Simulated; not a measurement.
All numbers below come from an electronic-structure code, DFT PBE, scalar-relativistic, plane waves, PAW. Cutoff 420 eV, Γ-centred meshes of about 0.25 Å⁻¹ or finer for metals and 0.3 Å⁻¹ for insulators (2π included), Gaussian smearing. No spin polarisation.

Relaxed structures of Hf3TlS4, with energies over the first row. Coordination counts S atoms around Hf and Tl (those within 1.25 times the shortest such distance or 1.15 times the sum of covalent radii; the shortest distance is added where it is long for a bond; a slash parts the counts of unlike sites).

| # | form | sites | V (Å³/atom) | coordination | ΔE (meV/atom) |
| --- | --- | --- | --- | --- | --- |
| 1 | Immm | Hf 2d, 4j; Tl 2a; S 8l | 18.9 | Hf 6/8, Tl 8 from 3.4 Å | 0 |
| 2 | P4/mmm | Hf 2h, 1d; Tl 1c; S 2g, 2g | 19.1 | Hf 8, Tl 8 from 3.5 Å | 69 |

A further structure, relaxed alike:

```cif
data_structure
_symmetry_space_group_name_H-M 'R-3m:H'
_symmetry_Int_Tables_number 166
_cell_length_a 3.6439
_cell_length_b 3.6439
_cell_length_c 44.3360
_cell_angle_alpha 90.000
_cell_angle_beta 90.000
_cell_angle_gamma 120.000
_cell_volume 509.83
loop_
_atom_site_label
_atom_site_type_symbol
_atom_site_symmetry_multiplicity
_atom_site_Wyckoff_symbol
_atom_site_fract_x
_atom_site_fract_y
_atom_site_fract_z
_atom_site_occupancy
Hf1 Hf 6 c 0.33333 0.66667 0.90031 1
Hf2 Hf 3 b 0.66667 0.33333 0.83333 1
Tl1 Tl 3 a 0.00000 0.00000 0.00000 1
S1 S 6 c 0.00000 0.00000 0.86660 1
S2 S 6 c 0.66667 0.33333 0.73318 1
```

Problem. Place it among the others.

Solution. It is the lowest, 31 meV/atom below row 1, with space group R-3m (No. 166) and 21.2 Å³/atom. Counting S atoms around Hf and Tl, this cell has Hf 6, Tl 6 from 3.6 Å and row 1 has Hf 6/8, Tl 8 from 3.4 Å. Hf on a site of symmetry 3m is surrounded by 6 S at 2.57–2.58 Å; Hf on a site of symmetry -3m is surrounded by 6 S at 2.57 Å; Tl is surrounded by 6 S at 3.62 Å and 6 Tl at 3.64 Å; around S on its first site lie 6 Hf at 2.57–2.58 Å; 1 more site not described.

Weakly bound directions are ill-defined at this level, which has no dispersion term (R-3m), and this can change margins and order among such cells. Spin–orbit coupling, which can matter for Hf and Tl, is left out. In R-3m, Immm, P4/mmm an odd number of electrons in the primitive cell allows no gap without spin; a larger cell or a magnetic state could open one. Cells relaxed within their symmetry can be saddle points. Some types were kept out of the candidates beforehand, so the set may lack a known form.

Time and hardware: 3 of the runs behind this (PBE cell relaxation; inputs of 8 atoms) took 6 to 11 min of wall time each, on one thread of Intel Xeon Platinum 8259CL (Skylake/Cascade Lake). Launch command: `dft run input.yaml --threads 1 --pin off --max-ram 2560MiB --backend cpu --events-out ev --progress --plain --runs-dir out`. The hosts were shared, and the program was a development build.
